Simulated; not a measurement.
Relaxed sheet of ZnSe (a trial structure of the honeycomb type):

```
CELL_PARAMETERS angstrom
4.06505 0.00000 0.00000
-2.03252 3.52044 0.00000
0.00000 0.00000 28.00000
ATOMIC_POSITIONS crystal
Zn 0.33333 0.66667 0.50461
Se 0.66667 0.33333 0.49539
```

These are results of an electronic-structure code, DFT PBE+D3(BJ), scalar-relativistic, plane waves, PAW, not measurements. Plane waves to 420 eV, a k mesh through Γ of 12×12×1 on the computed 2-atom cell and Gaussian smearing (0.02 eV); no spin polarisation. The sheet is isolated along c (Coulomb cut-off).

Atoms relax at each strain; stress is positive in compression. Unstrained: gap 1.88 eV, thickness 0.258 Å.

**Question.** How does it respond to strain along x (y held) of -2, +2, +5 %?

**Answer.**
| strain (%) | ΔE (meV/cell) | σxx (N/m) | σyy (N/m) | gap | thickness (Å) |
| --- | --- | --- | --- | --- | --- |
| -2 | 7.6 | 0.85 | 0.34 | 1.91 eV | 0.339 |
| +2 | 7.4 | -0.85 | -0.34 | 1.70 eV | 0.174 |
| +5 | 45.8 | -2.05 | -0.87 | 1.40 eV | 0.007 |

Wall time of the runs with 2 atoms in the input, where recorded: PBE+D3(BJ) cell relaxation, 97 s; PBE+D3(BJ) relaxation (3 runs), 2 to 3 min each. They ran on one thread of Arm Neoverse V2. This isn't a like-for-like benchmark. The hosts were shared, so the times are rough. The program was a development build.
